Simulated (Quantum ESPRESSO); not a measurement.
# Complex bands of GaAs (zinc blende type) under compression and tension, part 2 of 4

How does squeezing or stretching GaAs (zinc blende type) change its quality as a tunnel barrier?

Quantum ESPRESSO 7.5; plane-wave DFT, PBE, GBRV ultrasoft pseudopotentials.

So far: The starting structure; SCF with pw.x, a = 5.405 Å.

### 3. Complex band structure, a = 5.405 Å

Level of this step: complex band structure by pwcond; plane-wave DFT, PBE, GBRV ultrasoft pseudopotentials (Quantum ESPRESSO).

ikind = 0 solves one period of the crystal for all kz, real and complex, at each energy and k across. ewind and epsproj trim the two-dimensional plane-wave basis; nz1 sets the subslabs.

a0.cbs.in

```
&inputcond
  outdir = './out'
  prefixl = 'a0.scf'
  band_file = 'a0.cbs'
  ikind = 0
  ewind = 4.0
  epsproj = 1e-05
  nz1 = 7
  energy0 = 3.0
  denergy = -0.1
/
3
  0.00000000 0.00000000 1.00000000
  0.50000000 0.00000000 1.00000000
  0.50000000 0.50000000 1.00000000
41
```

Run with:

```
$ OMP_NUM_THREADS=1 mpirun -n 4 pwcond.x -in a0.cbs.in > a0.cbs.out
```

What it wrote:

```text
[banner, memory and clock lines left out]
Program PWCOND v.7.5 starts

          URL

     ./out/a0.scf.save/

     IMPORTANT: XC functional enforced from input :
     Exchange-correlation= PBE
                           (   1   4   3   4   0   0   0)
     Any further DFT definition will be discarded
     Please, verify this is what you really want

     Reading collected, re-writing distributed wavefunctions

===== INPUT FILE containing the left lead =====

     GEOMETRY:

     lattice parameter (alat)  =       7.2224  a.u.
     the volume                =     532.7871 (a.u.)^3
     the cross section         =      52.1626 (a.u.)^2
     l of the unit cell        =       1.4142 (alat)
     number of atoms/cell      =            4
     number of atomic types    =            2

     crystal axes: (cart. coord. in units of alat)
               a(1) = (  1.0000  0.0000  0.0000 )
               a(2) = (  0.0000  1.0000  0.0000 )
               a(3) = (  0.0000  0.0000  1.4142 )

   Cartesian axes

     site n.     atom                  positions (alat units)
          1        Ga     tau(  1)=(  0.0000  0.0000  1.4142  )
          2        As     tau(  2)=(  0.5000  0.0000  0.3536  )
          3        Ga     tau(  3)=(  0.5000  0.5000  0.7071  )
          4        As     tau(  4)=(  0.0000  0.5000  1.0607  )

     nr1s                      =           30
     nr2s                      =           30
     nr3s                      =           45
     nr1sx                     =           30
     nr2sx                     =           30
     nr3sx                     =           45
     nr1                       =           36
     nr2                       =           36
     nr3                       =           45
     nr1x                      =           36
     nr2x                      =           36
     nr3x                      =           45

 _______________________________
  Radii of nonlocal spheres:

     type       ibeta     ang. mom.          radius (alat units)
       Ga         1         0                    0.2523
       Ga         2         0                    0.2523
       Ga         3         1                    0.2523
       Ga         4         1                    0.2523
       Ga         5         2                    0.2523
       Ga         6         2                    0.2523
       As         1         0                    0.2668
       As         2         0                    0.2668
       As         3         1                    0.2668
       As         4         1                    0.2668
       As         5         2                    0.2668
       As         6         2                    0.2668
----- General information -----

----- Complex band structure calculation -----

     nrx                       =           30
     nry                       =           30
     nz1                       =            7

     energy0               =         3.0E+00
     denergy               =        -1.0E-01
     nenergy               =         41
     ecut2d                =         4.0E+01
     ewind                 =         4.0E+00
     epsproj               =         1.0E-05

     number of k_|| points=    3
                       cryst. coord.
        k(    1) = (   0.0000000   0.0000000), wk =   0.3333333
        k(    2) = (   0.5000000   0.0000000), wk =   0.3333333
        k(    3) = (   0.5000000   0.5000000), wk =   0.3333333
----- Information about left lead -----

     nocros                   =           18
     noins                    =           54
     norb                     =           90
     norbf                    =           90
     nrz                      =           45

      iorb      type   ibeta   ang. mom.   m       position (alat)
        1        1       1        0        1   taunew(   1)=(  0.0000  0.0000  0.0000)
        2        1       2        0        1   taunew(   2)=(  0.0000  0.0000  0.0000)
        3        1       3        1        1   taunew(   3)=(  0.0000  0.0000  0.0000)
        4        1       3        1        2   taunew(   4)=(  0.0000  0.0000  0.0000)
        5        1       3        1        3   taunew(   5)=(  0.0000  0.0000  0.0000)
        6        1       4        1        1   taunew(   6)=(  0.0000  0.0000  0.0000)
        7        1       4        1        2   taunew(   7)=(  0.0000  0.0000  0.0000)
        8        1       4        1        3   taunew(   8)=(  0.0000  0.0000  0.0000)
        9        1       5        2        1   taunew(   9)=(  0.0000  0.0000  0.0000)
       10        1       5        2        2   taunew(  10)=(  0.0000  0.0000  0.0000)
       11        1       5        2        3   taunew(  11)=(  0.0000  0.0000  0.0000)
       12        1       5        2        4   taunew(  12)=(  0.0000  0.0000  0.0000)
       13        1       5        2        5   taunew(  13)=(  0.0000  0.0000  0.0000)
       14        1       6        2        1   taunew(  14)=(  0.0000  0.0000  0.0000)
       15        1       6        2        2   taunew(  15)=(  0.0000  0.0000  0.0000)
       16        1       6        2        3   taunew(  16)=(  0.0000  0.0000  0.0000)
       17        1       6        2        4   taunew(  17)=(  0.0000  0.0000  0.0000)
       18        1       6        2        5   taunew(  18)=(  0.0000  0.0000  0.0000)
       19        2       1        0        1   taunew(  19)=(  0.5000  0.0000  0.3536)
       20        2       2        0        1   taunew(  20)=(  0.5000  0.0000  0.3536)
       21        2       3        1        1   taunew(  21)=(  0.5000  0.0000  0.3536)
       22        2       3        1        2   taunew(  22)=(  0.5000  0.0000  0.3536)
       23        2       3        1        3   taunew(  23)=(  0.5000  0.0000  0.3536)
       24        2       4        1        1   taunew(  24)=(  0.5000  0.0000  0.3536)
       25        2       4        1        2   taunew(  25)=(  0.5000  0.0000  0.3536)
       26        2       4        1        3   taunew(  26)=(  0.5000  0.0000  0.3536)
       27        2       5        2        1   taunew(  27)=(  0.5000  0.0000  0.3536)
       28        2       5        2        2   taunew(  28)=(  0.5000  0.0000  0.3536)
       29        2       5        2        3   taunew(  29)=(  0.5000  0.0000  0.3536)
       30        2       5        2        4   taunew(  30)=(  0.5000  0.0000  0.3536)
       31        2       5        2        5   taunew(  31)=(  0.5000  0.0000  0.3536)
       32        2       6        2        1   taunew(  32)=(  0.5000  0.0000  0.3536)
       33        2       6        2        2   taunew(  33)=(  0.5000  0.0000  0.3536)
       34        2       6        2        3   taunew(  34)=(  0.5000  0.0000  0.3536)
       35        2       6        2        4   taunew(  35)=(  0.5000  0.0000  0.3536)
       36        2       6        2        5   taunew(  36)=(  0.5000  0.0000  0.3536)
       37        1       1        0        1   taunew(  37)=(  0.5000  0.5000  0.7071)
       38        1       2        0        1   taunew(  38)=(  0.5000  0.5000  0.7071)
       39        1       3        1        1   taunew(  39)=(  0.5000  0.5000  0.7071)
       40        1       3        1        2   taunew(  40)=(  0.5000  0.5000  0.7071)
       41        1       3        1        3   taunew(  41)=(  0.5000  0.5000  0.7071)
       42        1       4        1        1   taunew(  42)=(  0.5000  0.5000  0.7071)
       43        1       4        1        2   taunew(  43)=(  0.5000  0.5000  0.7071)
       44        1       4        1        3   taunew(  44)=(  0.5000  0.5000  0.7071)
       45        1       5        2        1   taunew(  45)=(  0.5000  0.5000  0.7071)
       46        1       5        2        2   taunew(  46)=(  0.5000  0.5000  0.7071)
       47        1       5        2        3   taunew(  47)=(  0.5000  0.5000  0.7071)
       48        1       5        2        4   taunew(  48)=(  0.5000  0.5000  0.7071)
       49        1       5        2        5   taunew(  49)=(  0.5000  0.5000  0.7071)
       50        1       6        2        1   taunew(  50)=(  0.5000  0.5000  0.7071)
       51        1       6        2        2   taunew(  51)=(  0.5000  0.5000  0.7071)
       52        1       6        2        3   taunew(  52)=(  0.5000  0.5000  0.7071)
       53        1       6        2        4   taunew(  53)=(  0.5000  0.5000  0.7071)
       54        1       6        2        5   taunew(  54)=(  0.5000  0.5000  0.7071)
       55        2       1        0        1   taunew(  55)=(  0.0000  0.5000  1.0607)
       56        2       2        0        1   taunew(  56)=(  0.0000  0.5000  1.0607)
       57        2       3        1        1   taunew(  57)=(  0.0000  0.5000  1.0607)
       58        2       3        1        2   taunew(  58)=(  0.0000  0.5000  1.0607)
       59        2       3        1        3   taunew(  59)=(  0.0000  0.5000  1.0607)
       60        2       4        1        1   taunew(  60)=(  0.0000  0.5000  1.0607)
       61        2       4        1        2   taunew(  61)=(  0.0000  0.5000  1.0607)
       62        2       4        1        3   taunew(  62)=(  0.0000  0.5000  1.0607)
       63        2       5        2        1   taunew(  63)=(  0.0000  0.5000  1.0607)
       64        2       5        2        2   taunew(  64)=(  0.0000  0.5000  1.0607)
       65        2       5        2        3   taunew(  65)=(  0.0000  0.5000  1.0607)
       66        2       5        2        4   taunew(  66)=(  0.0000  0.5000  1.0607)
       67        2       5        2        5   taunew(  67)=(  0.0000  0.5000  1.0607)
       68        2       6        2        1   taunew(  68)=(  0.0000  0.5000  1.0607)
       69        2       6        2        2   taunew(  69)=(  0.0000  0.5000  1.0607)
       70        2       6        2        3   taunew(  70)=(  0.0000  0.5000  1.0607)
       71        2       6        2        4   taunew(  71)=(  0.0000  0.5000  1.0607)
       72        2       6        2        5   taunew(  72)=(  0.0000  0.5000  1.0607)
       73        1       1        0        1   taunew(  73)=(  0.0000  0.0000  1.4142)
       74        1       2        0        1   taunew(  74)=(  0.0000  0.0000  1.4142)
       75        1       3        1        1   taunew(  75)=(  0.0000  0.0000  1.4142)
       76        1       3        1        2   taunew(  76)=(  0.0000  0.0000  1.4142)
       77        1       3        1        3   taunew(  77)=(  0.0000  0.0000  1.4142)
       78        1       4        1        1   taunew(  78)=(  0.0000  0.0000  1.4142)
       79        1       4        1        2   taunew(  79)=(  0.0000  0.0000  1.4142)
       80        1       4        1        3   taunew(  80)=(  0.0000  0.0000  1.4142)
       81        1       5        2        1   taunew(  81)=(  0.0000  0.0000  1.4142)
       82        1       5        2        2   taunew(  82)=(  0.0000  0.0000  1.4142)
       83        1       5        2        3   taunew(  83)=(  0.0000  0.0000  1.4142)
       84        1       5        2        4   taunew(  84)=(  0.0000  0.0000  1.4142)
       85        1       5        2        5   taunew(  85)=(  0.0000  0.0000  1.4142)
       86        1       6        2        1   taunew(  86)=(  0.0000  0.0000  1.4142)
       87        1       6        2        2   taunew(  87)=(  0.0000  0.0000  1.4142)
       88        1       6        2        3   taunew(  88)=(  0.0000  0.0000  1.4142)
       89        1       6        2        4   taunew(  89)=(  0.0000  0.0000  1.4142)
       90        1       6        2        5   taunew(  90)=(  0.0000  0.0000  1.4142)
 ngper, shell number =          169          26
 ngper, n2d =          169         150
---  E-Ef =    3.0000000  k =    0.0000000   0.0000000
---  ie =          1  ik =          1
 Nchannels of the left tip =            1
 Right moving states:
   k1(2pi/a)   k2(2pi/a)   E-Ef (eV)
   0.4001353   0.0000000   3.0000000
 Left moving states:
   k1(2pi/a)   k2(2pi/a)   E-Ef (eV)
  -0.4001353   0.0000000   3.0000000

---  E-Ef =    2.9000000  k =    0.0000000   0.0000000
---  ie =          2  ik =          1
 Nchannels of the left tip =            3
 Right moving states:
   k1(2pi/a)   k2(2pi/a)   E-Ef (eV)
   0.2116168   0.0000000   2.9000000
  -0.2464341  -0.0000000   2.9000000
   0.3828527   0.0000000   2.9000000
 Left moving states:
   k1(2pi/a)   k2(2pi/a)   E-Ef (eV)
  -0.2116168   0.0000000   2.9000000
   0.2464341  -0.0000000   2.9000000
  -0.3828527   0.0000000   2.9000000
[... further energies and points left out ...]
---  E-Ef =   -0.9000000  k =    0.5000000   0.5000000
---  ie =         40  ik =          3
 Nchannels of the left tip =            2
 Right moving states:
   k1(2pi/a)   k2(2pi/a)   E-Ef (eV)
  -0.0566669  -0.0000000  -0.9000000
   0.2397947   0.0000000  -0.9000000
 Left moving states:
   k1(2pi/a)   k2(2pi/a)   E-Ef (eV)
   0.0566669  -0.0000000  -0.9000000
  -0.2397947  -0.0000000  -0.9000000

---  E-Ef =   -1.0000000  k =    0.5000000   0.5000000
---  ie =         41  ik =          3
 Nchannels of the left tip =            2
 Right moving states:
   k1(2pi/a)   k2(2pi/a)   E-Ef (eV)
  -0.0670213  -0.0000000  -1.0000000
   0.2319367   0.0000000  -1.0000000
 Left moving states:
   k1(2pi/a)   k2(2pi/a)   E-Ef (eV)
   0.0670213  -0.0000000  -1.0000000
  -0.2319367  -0.0000000  -1.0000000

Note: The following floating-point exceptions are signalling: IEEE_UNDERFLOW_FLAG
Note: The following floating-point exceptions are signalling: IEEE_UNDERFLOW_FLAG
Note: The following floating-point exceptions are signalling: IEEE_UNDERFLOW_FLAG
Note: The following floating-point exceptions are signalling: IEEE_UNDERFLOW_FLAG
```

Wall time 2.7 min (4 MPI ranks of Arm Neoverse V1, shared host); peak memory 0.29 GiB.

The run finished, but its numbers are not taken as the system's. The fault: open channels inside the gap, a failure of the reduced basis.

### 4. Self-consistent run, a = 5.491 Å

a1.scf.in

```
&control
  prefix = 'a1.scf'
  outdir = './out'
  pseudo_dir = './pseudo'
  calculation = 'scf'
  tprnfor = .true.
/
&system
  ibrav = 0
  nat = 4
  ntyp = 2
  ecutwfc = 40
  ecutrho = 200
  occupations = 'fixed'
  nbnd = 28
/
&electrons
  conv_thr = 1e-09
  mixing_beta = 0.6
  electron_maxstep = 120
/
ATOMIC_SPECIES
  Ga  69.7230  ga_pbe_v1.4.uspp.F.UPF
  As  74.9216  as_pbe_v1.uspp.F.UPF
CELL_PARAMETERS angstrom
  3.88272333549533 0.00000000000000 0.00000000000000
  0.00000000000000 3.88272333549533 0.00000000000000
  0.00000000000000 0.00000000000000 5.49100000000000
ATOMIC_POSITIONS crystal
  Ga  0.000000000000 0.000000000000 0.000000000000
  As  0.500000000000 0.000000000000 0.250000000000
  Ga  0.500000000000 0.500000000000 0.500000000000
  As  0.000000000000 0.500000000000 0.750000000000
K_POINTS automatic
  6 6 6 0 0 0
```

Run with:

```
$ OMP_NUM_THREADS=1 mpirun -n 4 pw.x -nk 4 -in a1.scf.in > a1.scf.out
```

What it wrote:

```text
[banner, memory and clock lines left out]
Program PWSCF v.7.5 starts
[...]
Message from routine setup:
[...]
number of electrons       =        48.00
     number of Kohn-Sham states=           28
     kinetic-energy cutoff     =      40.0000  Ry
     charge density cutoff     =     200.0000  Ry
[...]
number of k points=    40
[...]
Dense  grid:    26699 G-vectors     FFT dimensions: (  36,  36,  48)
[...]
Starting wfcs are   32 randomized atomic wfcs
[...]
estimated scf accuracy    <      13.06182298 Ry
[...]
estimated scf accuracy    <       7.73420424 Ry
[...]
estimated scf accuracy    <       0.55752877 Ry
[...]
estimated scf accuracy    <       0.08833283 Ry
[...]
estimated scf accuracy    <       0.00020326 Ry
[...]
estimated scf accuracy    <       0.00008969 Ry
[...]
estimated scf accuracy    <       0.00004400 Ry
[...]
estimated scf accuracy    <       0.00000317 Ry
[...]
estimated scf accuracy    <       0.00000116 Ry
[...]
estimated scf accuracy    <       0.00000002 Ry
[...]
highest occupied, lowest unoccupied level (ev):     8.4615    9.6633
!    total energy              =    -911.29846224 Ry
     estimated scf accuracy    <          8.6E-10 Ry
[...]
one-electron contribution =    -796.16275018 Ry
     hartree contribution      =     415.86458026 Ry
     xc contribution           =    -160.52331830 Ry
     ewald contribution        =    -370.47697403 Ry
     convergence has been achieved in  11 iterations
[...]
Total force =     0.000001     Total SCF correction =     0.000002
[...]
```

Elapsed: 16 s, on 4 MPI ranks; peak memory 0.35 GiB; 63 s of CPU time.

Numbers from this step:

| Quantity | Value |
| --- | --- |
| free energy | -12398.8472 eV |
| valence top, on the run's zero | 8.461 eV |
| conduction bottom, on the run's zero | 9.663 eV |
| gap by band count | 1.202 eV |

### 5. Complex band structure, a = 5.491 Å

a1.cbs.in is the input of step 3 with these lines changed:

```diff
@@ -2,4 +2,4 @@
   outdir = './out'
-  prefixl = 'a0.scf'
-  band_file = 'a0.cbs'
+  prefixl = 'a1.scf'
+  band_file = 'a1.cbs'
   ikind = 0
```

Run with:

```
$ OMP_NUM_THREADS=1 mpirun -n 4 pwcond.x -in a1.cbs.in > a1.cbs.out
```

What it wrote:

```text
[banner, memory and clock lines left out]
Program PWCOND v.7.5 starts
[citation notice left out]

[...]
./out/a1.scf.save/

     IMPORTANT: XC functional enforced from input :
     Exchange-correlation= PBE
                           (   1   4   3   4   0   0   0)
     Any further DFT definition will be discarded
     Please, verify this is what you really want

     Reading collected, re-writing distributed wavefunctions

===== INPUT FILE containing the left lead =====

     GEOMETRY:

     lattice parameter (alat)  =       7.3373  a.u.
[...]
0.3826755   0.0000000   2.9000000
 Left moving states:
   k1(2pi/a)   k2(2pi/a)   E-Ef (eV)
  -0.3826755   0.0000000   2.9000000
[... further energies and points left out ...]
---  E-Ef =   -0.9000000  k =    0.5000000   0.5000000
---  ie =         40  ik =          3
 Nchannels of the left tip =            0
 Right moving states:
   k1(2pi/a)   k2(2pi/a)   E-Ef (eV)
 Left moving states:
   k1(2pi/a)   k2(2pi/a)   E-Ef (eV)

---  E-Ef =   -1.0000000  k =    0.5000000   0.5000000
---  ie =         41  ik =          3
 Nchannels of the left tip =            0
 Right moving states:
   k1(2pi/a)   k2(2pi/a)   E-Ef (eV)
 Left moving states:
   k1(2pi/a)   k2(2pi/a)   E-Ef (eV)

[...]
```

Elapsed: 2.9 min, on 4 MPI ranks; peak memory 0.31 GiB; 12 min of CPU time.

This step gave:

- peak of the smallest κ at the zone centre: 0.071 Å⁻¹
- energy of the peak at the zone centre: 0.6 eV

### 6. SCF with pw.x, a = 5.577 Å

a2.scf.in is the input of step 4 with these lines changed:

```diff
@@ -1,3 +1,3 @@
 &control
-  prefix = 'a1.scf'
+  prefix = 'a2.scf'
   outdir = './out'
@@ -25,5 +25,5 @@
 CELL_PARAMETERS angstrom
-  3.88272333549533 0.00000000000000 0.00000000000000
-  0.00000000000000 3.88272333549533 0.00000000000000
-  0.00000000000000 0.00000000000000 5.49100000000000
+  3.94353451867738 0.00000000000000 0.00000000000000
+  0.00000000000000 3.94353451867738 0.00000000000000
+  0.00000000000000 0.00000000000000 5.57700000000000
 ATOMIC_POSITIONS crystal
```

Run with:

```
$ OMP_NUM_THREADS=1 mpirun -n 4 pw.x -nk 4 -in a2.scf.in > a2.scf.out
```

What it wrote:

```text
[banner, memory and clock lines left out]
Program PWSCF v.7.5 starts
[...]
Message from routine setup:
[...]
number of electrons       =        48.00
     number of Kohn-Sham states=           28
     kinetic-energy cutoff     =      40.0000  Ry
     charge density cutoff     =     200.0000  Ry
[...]
number of k points=    40
[...]
Dense  grid:    27835 G-vectors     FFT dimensions: (  36,  36,  48)
[...]
Starting wfcs are   32 randomized atomic wfcs
[...]
estimated scf accuracy    <      12.91804802 Ry
[...]
estimated scf accuracy    <       7.67714950 Ry
[...]
estimated scf accuracy    <       0.53687261 Ry
[...]
estimated scf accuracy    <       0.08844102 Ry
[...]
estimated scf accuracy    <       0.00019520 Ry
[...]
estimated scf accuracy    <       0.00008691 Ry
[...]
estimated scf accuracy    <       0.00003944 Ry
[...]
estimated scf accuracy    <       0.00000667 Ry
[...]
estimated scf accuracy    <       0.00000134 Ry
[...]
estimated scf accuracy    <       0.00000001 Ry
[...]
estimated scf accuracy    <          2.1E-09 Ry
[...]
highest occupied, lowest unoccupied level (ev):     7.8242    8.6598
!    total energy              =    -911.31540895 Ry
     estimated scf accuracy    <          8.2E-11 Ry
[...]
one-electron contribution =    -805.87332185 Ry
     hartree contribution      =     419.73290189 Ry
     xc contribution           =    -160.41094660 Ry
     ewald contribution        =    -364.76404239 Ry
     convergence has been achieved in  12 iterations
[...]
Total force =     0.000000     Total SCF correction =     0.000004
[...]
```

Wall time 16 s (4 MPI ranks); peak memory 0.36 GiB.

This step gave:

```
free energy                          : -12399.0778 eV
valence top, on the run's zero       : 7.824 eV
conduction bottom, on the run's zero : 8.660 eV
gap by band count                    : 0.8356 eV
```

The run needed 12 iterations to bring the estimated error under 1e-09 Ry.

(Continued in part 3 of 4.)

[Logs are printed without paths, hosts, clocks, repeated set-up lines and the standing remarks that a program may print on its own settings, such as how far it seeks lower states.]

[Hosts, paths, dates, database ids (printed as entryN), source tags and the programs' standing remarks are cut or masked in the printed files.]

[Maps of the electrostatic potential energy from the unnamed code leave out the sawtooth potential of an applied field or a dipole correction, so their vacuum need not be flat; planar profiles and work functions include it.]
